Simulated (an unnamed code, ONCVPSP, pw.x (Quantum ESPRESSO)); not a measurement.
## From atom to crystal: ONCV potential for titanium (Ti)

- Element: Ti
- Generator: ONCVPSP 4.0.1.1 (patched build)
- Type: optimised norm-conserving Vanderbilt (ONCV)
- Functional: PBE
- Relativity: scalar-relativistic
- Frozen core: [Ne]
- Valence charge: 12
- Reference configuration: 3s2 3p6 3d2 4s2
- Partial waves: 3s+4s: rc 1.50 bohr, ncon 3, nbas 6, qcut 10.1 1/bohr, 2 projectors; 3p: rc 1.05 bohr, ncon 3, nbas 7, qcut 8.1 1/bohr, 2 projectors, debl 3.1 Ha; 3d: rc 1.75 bohr, ncon 4, nbas 8, qcut 10.7 1/bohr, 2 projectors, debl 3.7 Ha
- Local potential: polynomial inside 0.95 bohr (lpopt 2, dvloc0 0 Ha)
- Core correction: Teter function, fcfact 5, rcfact 1.05

Crystal test: bcc Ti in pw.x 7.5, no spin, 14³ k-points, Fermi–Dirac smearing 0.01 Ry, cutoffs 140/560 Ry. The lattice is a test structure that the element need not adopt, and mesh and smearing are coarse.

pw.x input:

```
&control
  calculation='scf', prefix='x', pseudo_dir='./', outdir='./tmp', tstress=.true., disk_io='none'
/
&system
  ibrav=0, nat=1, ntyp=1, ecutwfc=140, ecutrho=560, nbnd=14,
  occupations='smearing', smearing='fd', degauss=0.01
/
&electrons
  conv_thr=1e-09, mixing_beta=0.4, electron_maxstep=70
/
ATOMIC_SPECIES
Ti 1.0 Ti.UPF
CELL_PARAMETERS angstrom
  -1.63062743 1.63062743 1.63062743
  1.63062743 -1.63062743 1.63062743
  1.63062743 1.63062743 -1.63062743
ATOMIC_POSITIONS crystal
Ti 0.0000 0.0000 0.0000
K_POINTS automatic
14 14 14 0 0 0
```

```bash
pw.x < Ti.scf.in > Ti.scf.out
```

Task: How does the run end?

Result: It converges; the pressure is 0.36 GPa against 0.23 GPa from all-electron LAPW.  The log shows:

```
     number of electrons       =        12.00
     number of Kohn-Sham states=           14
     kinetic-energy cutoff     =     140.0000  Ry
     charge density cutoff     =     560.0000  Ry
     scf convergence threshold =      1.0E-09
     Exchange-correlation= PBE
     number of k points=   104  Fermi-Dirac smearing, width (Ry)=  0.0100
     iteration #  1     ecut=   140.00 Ry     beta= 0.40
     total energy              =    -118.71474997 Ry
     estimated scf accuracy    <       0.03703629 Ry
     iteration #  2     ecut=   140.00 Ry     beta= 0.40
     total energy              =    -118.72148594 Ry
     estimated scf accuracy    <       0.00040184 Ry
     iteration #  3     ecut=   140.00 Ry     beta= 0.40
     total energy              =    -118.72151811 Ry
     estimated scf accuracy    <       0.00014747 Ry
     iteration #  4     ecut=   140.00 Ry     beta= 0.40
     total energy              =    -118.72152267 Ry
     estimated scf accuracy    <       0.00000277 Ry
     iteration #  5     ecut=   140.00 Ry     beta= 0.40
     total energy              =    -118.72152269 Ry
     estimated scf accuracy    <       0.00000044 Ry
     iteration #  6     ecut=   140.00 Ry     beta= 0.40
     total energy              =    -118.72152275 Ry
     estimated scf accuracy    <       0.00000002 Ry
     iteration #  7     ecut=   140.00 Ry     beta= 0.40
     the Fermi energy is    13.1756 ev
!    total energy              =    -118.72152276 Ry
     estimated scf accuracy    <          6.4E-10 Ry
     smearing contrib. (-TS)   =      -0.01025842 Ry
     The total energy is F=E-TS. E is the sum of the following terms:
     one-electron contribution =     -40.76247323 Ry
     hartree contribution      =      24.27014303 Ry
     xc contribution           =     -17.18567962 Ry
     ewald contribution        =     -85.03325452 Ry
     convergence has been achieved in   7 iterations
          total   stress  (Ry/bohr**3)                   (kbar)     P=        3.62
     Message from routine punch:
     Nothing written, as per user request (disk_io='none')
```

Time and hardware: one of the runs behind this, made with ONCVPSP, took 5.3 s of wall time on one thread of Arm Neoverse N1. The command was `oncvpsp.x < Ti.dat > Ti.out`. The host was shared with other jobs.
